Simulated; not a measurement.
# CoGe (rocksalt type): the cost of one run

Method: DFT, LDA, all-electron LAPW, scalar-relativistic.

## (1) Starting point

It takes space group Fm-3m (No. 225, cubic). Conventional cell: a = 4.255 Å, b = 4.255 Å, c = 4.255 Å, α = 90.00°, β = 90.00°, γ = 90.00°. Around Co (site symmetry m-3m) lie 6 Ge at 2.13 Å. Ge (site symmetry m-3m) has 6 Co at 2.13 Å as nearest neighbours.

As a file:

```cif
data_structure
_symmetry_space_group_name_H-M 'Fm-3m'
_symmetry_Int_Tables_number 225
_cell_length_a 4.2549
_cell_length_b 4.2549
_cell_length_c 4.2549
_cell_angle_alpha 90.000
_cell_angle_beta 90.000
_cell_angle_gamma 90.000
_cell_volume 77.03
loop_
_atom_site_label
_atom_site_type_symbol
_atom_site_symmetry_multiplicity
_atom_site_Wyckoff_symbol
_atom_site_fract_x
_atom_site_fract_y
_atom_site_fract_z
_atom_site_occupancy
Co1 Co 4 a 0.00000 0.00000 0.00000 1
Ge1 Ge 4 b 0.50000 0.00000 0.00000 1
```

The file gives the conventional cell by its symmetry; the runs use the cell typed in the input.

Atoms are numbered in the order of the input: Co1, Ge2.

## (2) Rocksalt at the PAW cell, LAPW

File input.yaml:

```yaml
crystal:
  lattice:
    - [0.0, 2.1274532401, 2.1274532401]
    - [2.1274532401, 0.0, 2.1274532401]
    - [2.1274532401, 2.1274532401, 0.0]
  atoms:
    - { symbol: Co, position: [0.0, 0.0, 0.0], spin: 1.7 }
    - { symbol: Ge, position: [0.5, 0.5, 0.5] }
magnetization:
  spin_polarized: true
kpoints:
  mp_grid: { grid: [16, 16, 16] }
scf:
  occupations: { method: fermi_dirac, width: 0.05 }
hamiltonian:
  xc: lda
  pseudopotentials: { kind: all_electron, lapw: { basis_error: 0.0005 } }
output:
  forces: true
  stress: true
  eigenvalues: true
  populations: true
```

The run is started by

```sh
> dft run input.yaml --threads 2 --pin off --max-ram 7168MiB --backend cpu --events-out ev --progress --plain --runs-dir out
```

Q: Estimate wall time and peak memory on 2 threads of Arm Neoverse V1, shared host.

About 59 s, with a peak of 1 GiB.
